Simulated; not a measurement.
What a change of settings does to a run on AuCl

The cell was built from the zincblende type and relaxed in the same program; it needn't be a known or the stable phase. The listed cell was then made from it by scaling, straining or moving an atom.

First run: DFT, PBE, all-electron LAPW, scalar-relativistic.

Command: `dft run input.yaml --threads 1 --pin off --max-ram 2048MiB --backend cpu --events-out ev --progress --plain --runs-dir out` The run took 47 s on 1 thread of Arm Neoverse V2 (shared host), peak memory 0.46 GiB.

```yaml
crystal:
  lattice:
    - [0.0, 3.05103193, 3.05103193]
    - [3.05103193, 0.0, 3.05103193]
    - [3.05103193, 3.05103193, 0.0]
  atoms:
    - { symbol: Au, position: [0.0, 0.0, 0.0] }
    - { symbol: Cl, position: [0.25, 0.25, 0.25] }
kpoints:
  mp_grid: { grid: [13, 13, 13] }
scf:
  occupations: { method: fermi_dirac, width: 0.08 }
hamiltonian:
  xc: pbe
  pseudopotentials: { kind: all_electron, lapw: { basis_error: 0.00025 } }
output:
  forces: true
  stress: true
  eigenvalues: true
```

Result: converged; pressure -1.30 GPa; no gap on the k mesh; 7 SCF iterations.

Spin–orbit coupling is left out, though it moves levels of the heavy atoms by tenths of an eV or more.

The input is then changed:

```diff
@@ -11,4 +11,5 @@
 scf:
   occupations: { method: fermi_dirac, width: 0.08 }
+  n_extra_bands: 2
 hamiltonian:
   xc: pbe
```

Problem. Predict the outcome of the changed run.

Solution. It converged; energy at zero smearing 0.0 meV/atom from the first run; pressure -1.30 GPa; no gap on the k mesh; 7 SCF iterations.
